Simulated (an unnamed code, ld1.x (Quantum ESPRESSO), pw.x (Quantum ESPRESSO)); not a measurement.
**Equation-of-state test of one PAW potential (B)**

- Element: B (Z = 5)
- Generator: ld1.x (Quantum ESPRESSO) 7.5
- Type: PAW
- Functional: PBEsol
- Relativity: scalar-relativistic
- Frozen core: [He]
- Valence charge: 3
- Reference configuration: 2s2 2p1
- Partial waves: 2s (bound): rcut 1.05, rcutus 1.20 bohr; 2s channel at 1.45 Ry: rcut 1.05, rcutus 1.20 bohr; 2p (bound): rcut 2.90, rcutus 3.90 bohr; 2p channel at 1.65 Ry: rcut 2.90, rcutus 3.90 bohr; 3d channel at 0.3 Ry: rcut 3.15, rcutus 3.90 bohr
- Local potential: all-electron potential smoothed inside 1.30 bohr (lloc = -1)
- Core correction: none
- Augmentation charge: PSQ, inside the norm-conserving radii

Atomic tests: cutoffs needed: 18 Ry and 30 Ry (the cutoffs (Ry, on a coarse ladder) from which the occupation-weighted sum of valence levels, in a spherical-Bessel basis at the reference potential, stays within 10 and 1 mRy of its value at 400 Ry); ghost test: no extra level below or beside the all-electron valence levels (s, p, d, f tested) (spherical-Bessel basis up to 400 Ry, 20 bohr box); largest excitation error: +8.4 meV (all-electron minus pseudo) for 2s1 2p1, out of 7 test configurations.

Crystal test: bcc B in pw.x 7.5, no spin, 18³ k-points, Fermi–Dirac smearing 0.01 Ry, cutoffs 40/340 Ry. The reference is all-electron LAPW (unnamed code) with the same functional, mesh and smearing; V0 and B0 come from Birch–Murnaghan fits to the pressures at five volumes. Errors are pseudo minus all-electron; Δ is the rms difference of the E(V) curves that follow from these fits, minima aligned, over ±6 % about the mean V0. Mesh and smearing are coarse, so the numbers serve the comparison and aren't converged zero-temperature values; the lattice is a test structure that the element need not adopt.

All-electron: a0 = 2.298 Å (V0 = 6.07 Å³/atom), B0 = 237.8 GPa.

Q: How far does the potential miss the all-electron equation of state?

A: mean pressure error (GPa): +74.81. The pressure does not cross zero within the volumes sampled, so no fit is given. The largest radius (3.90 bohr) exceeds half the bond length (1.88 bohr), so the spheres overlap, which is one possible source of error among others. This is a poor potential for the solid. The atomic tests give no hint of an error of this size, and its cause was not traced.

```json
{"V (Å³/atom)": "5.793", "P all-electron (GPa)": "12.35", "P pseudo (GPa)": "98.88"}
{"V (Å³/atom)": "5.946", "P all-electron (GPa)": "5.20", "P pseudo (GPa)": "85.22"}
{"V (Å³/atom)": "6.098", "P all-electron (GPa)": "-1.07", "P pseudo (GPa)": "73.19"}
{"V (Å³/atom)": "6.250", "P all-electron (GPa)": "-6.52", "P pseudo (GPa)": "62.50"}
{"V (Å³/atom)": "6.403", "P all-electron (GPa)": "-11.24", "P pseudo (GPa)": "52.98"}
```

Q: At the middle volume, how do free energy and pressure move when the wave cutoff is lowered (ecutrho held at 340 Ry)?

A:

```tsv
cutoff (Ry)	shift of F (meV/atom)	shift of P (GPa)
18	+72.4	-5.93
24	+16.1	-1.86
32	+1.7	+0.03
```

Input at the middle volume:

```
&control
  calculation='scf', prefix='x', pseudo_dir='./', outdir='./tmp', tstress=.true., disk_io='none'
/
&system
  ibrav=0, nat=1, ntyp=1, ecutwfc=40, ecutrho=340, nbnd=8,
  occupations='smearing', smearing='fd', degauss=0.01
/
&electrons
  conv_thr=1e-09, mixing_beta=0.4, electron_maxstep=70
/
ATOMIC_SPECIES
B 1.0 B.UPF
CELL_PARAMETERS angstrom
  -1.15091295 1.15091295 1.15091295
  1.15091295 -1.15091295 1.15091295
  1.15091295 1.15091295 -1.15091295
ATOMIC_POSITIONS crystal
B 0.0000 0.0000 0.0000
K_POINTS automatic
18 18 18 0 0 0
```

```bash
pw.x < B.scf.in > B.scf.out
```

Lines of the output:

```
Message from routine setup:
     using ibrav=0 with symmetry is DISCOURAGED, use correct ibrav instead
     lattice parameter (alat)  =       3.7671  a.u.
     unit-cell volume          =      41.1513 (a.u.)^3
     number of electrons       =         3.00
     number of Kohn-Sham states=            8
     kinetic-energy cutoff     =      40.0000  Ry
     charge density cutoff     =     340.0000  Ry
     scf convergence threshold =      1.0E-09
     Exchange-correlation= SLA  PW   PSX  PSC
     number of k points=   195  Fermi-Dirac smearing, width (Ry)=  0.0100
     iteration #  1     ecut=    40.00 Ry     beta= 0.40
     c_bands:  1 eigenvalues not converged
     c_bands:  2 eigenvalues not converged
     c_bands:  1 eigenvalues not converged
     c_bands:  1 eigenvalues not converged
     c_bands:  1 eigenvalues not converged
     total energy              =     -11.01056971 Ry
     estimated scf accuracy    <       0.00076841 Ry
     iteration #  2     ecut=    40.00 Ry     beta= 0.40
     total energy              =     -11.00904423 Ry
     estimated scf accuracy    <       0.00028387 Ry
     iteration #  3     ecut=    40.00 Ry     beta= 0.40
     total energy              =     -11.00912595 Ry
     estimated scf accuracy    <       0.00000019 Ry
     iteration #  4     ecut=    40.00 Ry     beta= 0.40
     c_bands:  1 eigenvalues not converged
     total energy              =     -11.00912309 Ry
     estimated scf accuracy    <       0.00000009 Ry
     iteration #  5     ecut=    40.00 Ry     beta= 0.40
     c_bands:  1 eigenvalues not converged
     total energy              =     -11.00912335 Ry
     estimated scf accuracy    <          2.7E-09 Ry
     iteration #  6     ecut=    40.00 Ry     beta= 0.40
     total energy              =     -11.00912334 Ry
     estimated scf accuracy    <          4.0E-09 Ry
     iteration #  7     ecut=    40.00 Ry     beta= 0.40
     total energy              =     -11.00912333 Ry
     estimated scf accuracy    <       0.00000001 Ry
     iteration #  8     ecut=    40.00 Ry     beta= 0.40
     the Fermi energy is    14.4043 ev
!    total energy              =     -11.00912333 Ry
     estimated scf accuracy    <          3.4E-10 Ry
     smearing contrib. (-TS)   =      -0.00147444 Ry
     The total energy is F=E-TS. E is the sum of the following terms:
     one-electron contribution =       4.36429798 Ry
     hartree contribution      =       0.00999882 Ry
     xc contribution           =      -2.16405819 Ry
     ewald contribution        =      -7.52975916 Ry
     one-center paw contrib.   =      -5.68812835 Ry
     convergence has been achieved in   8 iterations
          total   stress  (Ry/bohr**3)                   (kbar)     P=      731.86
     Message from routine punch:
     Nothing written, as per user request (disk_io='none')
```

The run at the middle volume (195 k-points, 8 iterations) took about 9.6 s on one core of a shared host (Intel(R) Xeon(R) Processor @ 2.60GHz, 24 threads, 32 GiB, load 14).
